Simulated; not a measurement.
All numbers below come from DFT PBE, scalar-relativistic, plane waves, PAW. Cutoff 420 eV, Γ-centred meshes of about 0.25 Å⁻¹ or finer for metals and 0.3 Å⁻¹ for insulators (2π included), Gaussian smearing. No spin polarisation.

Temperature and zero-point effects are left out.

Two relaxed structures of AlIn2B2As:

1.

```
Al In B As
1.0
     4.21367   -3.73274    0.00000
     4.21367    3.73274    0.00000
    -1.88721    0.00000    3.77922
Al In B As
1 2 2 1
Direct
  0.04815 0.04815 0.28154
  0.10967 0.58856 0.59118
  0.58856 0.10967 0.59118
  0.23244 0.23244 0.82217
  0.01571 0.01571 0.76177
  0.48555 0.48555 0.24771
```

2.

```
Al In B As
1.0
     4.01445    0.00000    0.00000
    -2.00723    3.47662    0.00000
     0.00000    0.00000    9.38739
Al In B As
1 2 2 1
Direct
  0.66667 0.33333 0.00000
  0.00000 0.00000 0.33717
  0.00000 0.00000 0.66283
  0.33333 0.66667 0.58524
  0.33333 0.66667 0.41476
  0.00000 0.00000 0.00000
```

Question: Which form is favoured at zero pressure, and by what margin per atom?

Answer: Cell 1 is lower, by 136 meV/atom. Cell 1 has space group Cm (No. 8), 19.8 Å³/atom and no gap on its mesh; cell 2 has space group P-6m2 (No. 187), 21.8 Å³/atom and no gap. Counting Al, B or In atoms around As (for each partner element, those within 1.25 times its shortest distance or 1.15 times the sum of covalent radii, where it is the nearest in units of that sum or under 1.3; a plus sign parts groups by distance over the sum of covalent radii), cell 1 has As 7 and cell 2 has As 3+2. Cell 1 and cell 2 both hold B–B pairs. The denser one is the lower, and pressure would at first widen the difference. Even the lower one lies +0.37 eV/atom against the reference forms of the elements (uncorrected), so neither is stable at this level. In cell 1, around Al lie 3 B at 2.09–2.16 Å; around In lie 2 B at 2.32–2.44 Å and 1 As at 2.85 Å; B on its first site has 1 B at 1.73 Å, 1 As at 2.09 Å, 1 Al at 2.11 Å and 2 In at 2.44 Å; As has 1 B at 2.09 Å, 2 In at 2.85 Å, 2 In at 3.06 Å and 2 In at 3.36 Å; 1 more site not described. In cell 2, around Al lie 3 As at 2.32 Å; around In lie 3 B at 2.43 Å; around B lie 1 B at 1.60 Å and 3 In at 2.43 Å; As is surrounded by 3 Al at 2.32 Å and 2 In at 3.17 Å. Both come from trial cells of a structure search, whose lowest cell (P1, 19.4 Å³/atom) lies 48 meV/atom below the lower of the two.

With atoms moved at random, cell 1 (by 48 meV/atom) fell into a lower structure. Cell 2 had no clear such test and can be a saddle point. Some types were kept out of the candidates beforehand, so the set may lack a known form.

Wall time of the runs, where recorded: PBE cell relaxation (3 runs, 6 atoms), 2.7 to 5.2 min each on one thread; PBE phonon run, 8.3 min on 3 threads. They ran on Arm Neoverse V1. Launch command of the longest: `dft run input.yaml --threads 3 --pin off --max-ram 7680MiB --backend cpu --events-out ev --progress --plain --runs-dir out`. This isn't a like-for-like benchmark. The hosts were shared with other jobs. The program was a development build.
